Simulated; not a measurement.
**GdRh: Rh vacancy**

Level of theory: PBE, collinear spin, scalar-relativistic; plane waves to 420 eV (PAW set soft_2), k-mesh 4×4×4.

The relaxed host crystal (no gap at this level of theory):

```
Gd Rh
1.0
     3.46404    0.00000    0.00000
     0.00000    3.46404    0.00000
     0.00000    0.00000    3.46404
Gd Rh
1 1
Direct
  0.00000 0.00000 0.00000
  0.50000 0.50000 0.50000
```

Supercell of 16 atoms, rows of the matrix [[0,-2,0],[0,-1,2],[-2,-1,0]] times the cell vectors; Rh vacancy at (0.500, 0.500, 0.500) in fractions of the cell above. Atoms are relaxed at the host's cell, from a start shaken by 0.03 Å near the defect. The cell loses 1 of its 8 Rh, so this is a heavily defective crystal.

Task: How does the lattice relax around the defect?

Result: Nearest atoms to the empty Rh site: in the perfect crystal Gd 3.00 Å, Gd 3.00 Å, Gd 3.00 Å, Gd 3.00 Å, Gd 3.00 Å, Gd 3.00 Å, Gd 3.00 Å, Gd 3.00 Å; relaxed Gd 2.99 Å, Gd 2.99 Å, Gd 3.00 Å, Gd 3.01 Å, Gd 3.01 Å, Gd 3.02 Å, Gd 3.03 Å, Gd 3.03 Å.

```json
{"charge": "0", "moment of the cell (μB)": "56.31", "gap of the cell on the mesh (eV)": "0.00"}
```

At charge 0 the unpaired electrons sit on atoms with moments (μB): 8 Gd of 6.97.

Formation energy of the neutral defect: 1.35 eV, taking atoms from and to the elements' standard states (no corrections for gases), so it belongs to those chemical potentials alone.

Caveats: Gd without a U keeps its half-filled shell, but its 4f levels lie too near the Fermi level; open f or d shells may hold a state above the lowest; small supercell, so energies and levels can be off by tenths of an eV; one random start near the defect, so other minima are possible.

Wall time of the runs, where recorded: PBE cell relaxation (2 atoms), 3.4 s; PBE single point (16 atoms), 19 s; PBE relaxation (15 atoms), 4.1 min. They ran on 8 threads of Intel Xeon 6975P-C (Granite Rapids). Launch command: `dft run input.yaml --threads 8 --pin off --max-ram 14336MiB --backend cpu --events-out ev --progress --plain --runs-dir out`. Each time covers all that its run computed. The machines were shared, so the times are rough. The program was a development build.
